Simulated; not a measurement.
## LuH$_{2}$, a strained cell with displaced atoms

```
Lu H
1.0
    -2.44557    0.01181    2.44725
     2.54798   -5.03724    2.52604
     2.40933    4.92220    2.43462
Lu H
4 8
Direct
  0.92995 0.98635 0.00761
  0.97464 0.47048 0.51823
  0.50704 0.00817 0.48693
  0.57948 0.50208 0.01413
  0.05309 0.13602 0.31598
  0.97405 0.61585 0.88341
  0.49017 0.10934 0.88936
  0.54940 0.60536 0.36167
  0.00638 0.35648 0.12479
  0.98589 0.90881 0.63755
  0.50149 0.37178 0.58560
  0.59890 0.88289 0.09834
```

Method: PBE, no spin polarisation; PAW, plane waves to 420 eV, 5×3×3 (shifted by 0, 0.5, 0 steps) mesh, fermi-dirac occupations (width 0.1 eV), atoms fixed.

Problem. How is the charge shared?

Solution. Bader charges in e: Lu +1.48 to +1.52, H -0.81 to -0.71. In the mean Lu gives up most and H takes most.

Problem. Describe some of the short contacts.

Solution. Lu–H at 1.50 Å: least valence density 1.15 e/Å³ and ELF 0.50 there. H–H at 2.06 Å: least valence density 0.19 e/Å³ and ELF 0.21 there. Both are smooth PAW fields, read partly inside the augmentation spheres.

Problem. Where is the largest force?

Solution. The largest is on Lu1: 10.18 eV/Å, components (-6.40, -6.66, 4.28). It makes 169° with the line to a nearest neighbour, H12 at 1.50 Å, pointing away from it.

Problem. Is there a gap?

Solution. It is a metal, with about 3 states/eV a cell as the mean within 0.25 eV of the Fermi level, mostly Lu d (92 %).

Problem. What is the formation energy?

Solution. -0.32 eV an atom against the elements' usual phases (free molecules for gases, crystals otherwise, with no correction for O₂ or N₂), so it is bound against them; other compounds may still compete. Relaxing would lower it.

Problem. Is the cell too large or too small?

Solution. The pressure is 13.9 GPa (compression positive), so with the atoms held at these fractions the cell would first expand; the forces are large, so a full relaxation may end otherwise. The principal stresses 3.2, 11.0, 27.4 GPa differ, so its shape would change too.

Origin: a strained cell with displaced atoms, so it need not be a known compound. Caveats: the k mesh is coarse if the cell is a metal; atoms or cell far from equilibrium.

Cost: the run behind this (12 atoms in its input) took 2 min (wall time) on 2 threads (processor not recorded). The program was a development build.
